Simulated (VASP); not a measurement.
**HfS2: single point with PBE+D3(BJ)**

HfS2, a slab with vacuum:

```
CELL_PARAMETERS angstrom
3.61844 0.00000 0.00000
-1.80922 3.13366 0.00000
0.00000 0.00000 32.00000
ATOMIC_POSITIONS crystal
Hf 0.00000 0.00000 0.50000
S 0.33333 0.66667 0.54549
S 0.66667 0.33333 0.45451
```

The cell was built by a generator and needn't be a form met in nature.

```json
{"Program": "VASP 6.6.1", "Task": "single point", "Functional": "PBE", "Dispersion": "D3(BJ)", "Potentials or basis": "VASP PAW PBE potentials, release 64 (Hf_pv, S)", "Cutoff": "520 eV", "k mesh": "9 × 9 × 1", "Occupations": "gaussian, width 0.02 eV", "Spin": "no spin polarisation"}
```

```
Largest force              : 0.070 eV/Å
Band gap on the k mesh     : 1.25 eV, indirect (least direct gap 2.08 eV)
Dispersion energy per atom : -0.228 eV
```

Forces in eV/Å, atoms in the order of the input:
```
Hf   0.000  0.000  0.000
S    0.000  0.000 -0.070
S    0.000  0.000  0.070
```

Levels at points of the mesh, in eV from the valence-band top:
| k point | band 7 | band 8 | band 9 | band 10 | band 11 | band 12 | band 13 | band 14 | band 15 | band 16 |
| --- | --- | --- | --- | --- | --- | --- | --- | --- | --- | --- |
| (0.00, 0.00, 0.00) | -2.59 | -2.59 | -0.93 | 0.00 | 0.00 | 2.08 | 2.08 | 2.77 | 5.33 | 5.71 |

It took 110 s on 1 thread of Intel(R) Xeon(R) Platinum 8488C (Sapphire Rapids), with other jobs on the host, peak memory 0.47 GiB.

Caveat: spin-orbit coupling is left out, which moves the levels of the heavy elements.
